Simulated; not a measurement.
Computed with DFT PBE, scalar-relativistic, plane waves, PAW. Cutoff 420 eV, Γ-centred meshes of about 0.25 Å⁻¹ or finer for metals and 0.3 Å⁻¹ for insulators (2π included), Gaussian smearing. Collinear spin where magnetic atoms keep a moment.

All energies are static (0 K, no zero-point motion).

Two relaxed structures of Ga3Mo:

A. (ferromagnetic moments up to 0.6 μB)

```xyz
4
Lattice="-1.9082 1.9082 4.2492 1.9082 -1.9082 4.2492 1.9082 1.9082 -4.2492" Properties=species:S:1:pos:R:3 pbc="T T T"
Ga    0.0000    1.9082    2.1246
Ga    1.9082    0.0000    2.1246
Ga    0.0000    0.0000    4.2492
Mo    0.0000    0.0000    0.0000
```

B. (no moments)

```xyz
8
Lattice="5.4942 0.0000 0.0000 -2.7471 4.7582 0.0000 0.0000 0.0000 4.7693" Properties=species:S:1:pos:R:3 pbc="T T T"
Ga    0.0000    1.5912    1.1923
Ga    1.3691    3.9626    1.1923
Ga   -1.3691    3.9626    1.1923
Ga    2.7471    3.1670    3.5770
Ga    1.3780    0.7956    3.5770
Ga    4.1162    0.7956    3.5770
Mo    2.7471    1.5861    1.1923
Mo    0.0000    3.1721    3.5770
```

Task: Which is lower in energy, and by how much?

Result: A is lower, by 142 meV/atom. A has the TiAl3 (D0_22) type, space group I4/mmm (No. 139), 15.5 Å³/atom and no gap on its mesh; B has the Ni3Sn (D0_19) type, space group P6_3/mmc (No. 194), 15.6 Å³/atom and no gap. Their magnetic states differ too, which can make part of the margin. In A, Ga on a site of symmetry -4m2 is surrounded by 8 Ga at 2.70–2.86 Å and 4 Mo at 2.86 Å; around Ga on a site of symmetry 4/mmm lie 4 Mo at 2.70 Å and 8 Ga at 2.86 Å; Mo has 12 Ga at 2.70–2.86 Å. In B, Ga has 8 Ga at 2.74–2.87 Å and 4 Mo at 2.75–2.86 Å; around Mo lie 12 Ga at 2.75–2.86 Å. Both come from trial cells of a structure search, whose lowest cell (P4_2/mnm, 19.9 Å³/atom) lies 36 meV/atom below the lower of the two.

The magnetic state reached may not be the lowest. Trial moments fell under 0.15 μB along the way in P6_3/mmc; another start might hold them. Cells relaxed within their symmetry can be saddle points. Some types were kept out of the candidates beforehand, so the set may lack a known form.

Wall time of the runs, where recorded: PBE single point (8 atoms), 76 s; PBE cell relaxation (3 runs, 4 to 16 atoms), 2 to 12 min each. They ran on one thread of Intel Xeon at 2.5 GHz (Skylake/Cascade Lake). Launch command: `dft run input.yaml --threads 1 --pin off --max-ram 2560MiB --backend cpu --events-out ev --progress --plain --runs-dir out`. The times give a sense of scale, and aren't a controlled comparison. The hosts were shared, and the program was a development build.
